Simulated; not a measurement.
LiH, NaH, KH, RbH, CsH: one prototype (CsCl type), with Li, Na, K, Rb, Cs on the same site. Each was relaxed with r2SCAN in a PAW code, and the gaps are read on those cells (d direct, i indirect). All cells are spin-unpolarised, without nuclear motion, and some may be hypothetical.

| compound | a (Å) | gap, PBE (eV) | gap, r2SCAN (eV) | gap, HSE06 (eV) | mean ε∞, r2SCAN | G0W0@PBE gap (eV) |
| --- | --- | --- | --- | --- | --- | --- |
| LiH | 2.502 | 0.71 i (R → X) | 1.12 i (R → X) | 1.41 i (R → X) | 4.1 | 2.25 (116 empty bands, 220 eV, 6×6×6) |
| NaH | 2.932 | 1.03 i (R → X) | 1.60 i (R → X) | 1.88 i (R → X) | 3.1 | 3.09 (186 empty bands, 220 eV, 6×6×6) |
| KH | 3.364 | 2.25 i (R → X) | 2.81 i (R → X) | 3.19 i (R → X) | 2.9 | 4.44 (282 empty bands, 220 eV, 4×4×4) |
| RbH | 3.568 | 2.37 i (R → X) | 2.94 i (R → X) | 3.32 i (R → X) | 3.0 | 4.36 (336 empty bands, 220 eV, 4×4×4) |

G0W0 gaps are PBE's gap plus the shift on the mesh. The G0W0 figures hold for the stated bands, cutoff and mesh and aren't extrapolated.

(1) Fill in the row for CsH.

## Answers

(1)
```tsv
compound	a (Å)	gap, PBE (eV)	gap, r2SCAN (eV)	gap, HSE06 (eV)	mean ε∞, r2SCAN	G0W0@PBE gap (eV)
CsH	3.813	2.68 i (R → X)	3.18 d (R)	3.62 i (R → X)	3.4	4.44 (410 empty bands, 220 eV, 4×4×4)
```
Around Cs lie 8 H at 3.30 Å; around H lie 8 Cs at 3.30 Å.

Spin-orbit coupling is left out.

The meshes of the hybrids are coarse, so their gaps aren't converged to the digits shown.

Cost: 40 timed runs behind this (inputs of 2 atoms) took 0.44 s to 2.4 min of wall time each (median 7.6 s), on 2 threads of Intel Xeon at 2.5 GHz (Skylake/Cascade Lake), where recorded. Among them: PBE band structure (5 runs), 0.44 to 3.2 s each; HSE06 single point (5 runs), 11 to 56 s each. This isn't a like-for-like benchmark. Some hosts were shared with other jobs. The program was a development build.
